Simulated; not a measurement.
All numbers below come from an electronic-structure code, DFT PBE, scalar-relativistic, plane waves, PAW. Settings: cutoff 420 eV, Γ-centred meshes spaced at most about 0.3 Å⁻¹, and about 0.25 Å⁻¹ or finer for metals (2π included), Gaussian smearing. No spin polarisation.

Each guess is relaxed in cell and atoms at zero pressure, on a coarse mesh first where it starts far from rest and then on a converged one. The steps can't lower the symmetry of the start, but it can rise. Energies are static (0 K, no zero-point motion).

Two unrelaxed guesses for Zr2OF2:

Guess 1.

Space group I4/mmm (No. 139). a = 3.815 Å, b = 3.815 Å, c = 9.486 Å, α = 90.00°, β = 90.00°, γ = 90.00°
| atom | site | symmetry | x | y | z |
| --- | --- | --- | --- | --- | --- |
| Zr | 4e | 4mm | 0.0000 | 0.0000 | 0.3826 |
| O | 2a | 4/mmm | 0.0000 | 0.0000 | 0.0000 |
| F | 4d | -4m2 | 0.5000 | 0.0000 | 0.2500 |

Guess 2.

Space group P-3m1 (No. 164). a = 3.451 Å, b = 3.451 Å, c = 6.041 Å, α = 90.00°, β = 90.00°, γ = 120.00°
```csv
atom,site,symmetry,x,y,z
Zr,2d,3m.,0.3333,0.6667,0.6200
O,1a,-3m.,0.0000,0.0000,0.0000
F,2d,3m.,0.3333,0.6667,0.2900
```

**Question.** Do they relax into the same structure? If not, which is lower?

**Answer.** No. Guess 2 ends lower, by 0.65 eV/atom. Guess 1: I4/mmm at 13.8 Å³/atom → I4/mmm at 12.6 Å³/atom; Guess 2: P-3m1 at 12.5 Å³/atom → P-3m1 at 14.4 Å³/atom. Counting F or O atoms around Zr (for each partner element, those within 1.25 times its shortest distance or 1.15 times the sum of covalent radii, where it is the nearest in units of that sum or under 1.3), the end of guess 1 has Zr 8 and the end of guess 2 has Zr 6. End of guess 1. Conventional cell: a = 3.164 Å, c = 12.603 Å. Zr has 4 F at 2.32 Å, 4 O at 2.67 Å, 1 Zr at 2.91 Å and 4 Zr at 3.16 Å; O has 8 Zr at 2.67 Å; F has 4 F at 2.24 Å and 4 Zr at 2.32 Å. End of guess 2. Conventional cell: a = 3.366 Å, c = 7.362 Å. Zr has 3 O at 2.25 Å, 3 F at 2.32 Å and 3 Zr at 2.98 Å; around O lie 6 Zr at 2.25 Å; F is surrounded by 3 Zr at 2.32 Å.

Cells without such a test can be saddle points. Shaken at random and relaxed again, the end of guess 2 came back. Neither end is the lowest form computed: that has space group P3m1 (No. 156) and lies 243 meV/atom below the better end. No dispersion correction is applied, so the spacing and binding between layers, chains or molecules are poorly described (P-3m1), and this can change margins and order among such cells. Some structure types and database cells were kept out of the candidates from the start, so a known form may be missing.
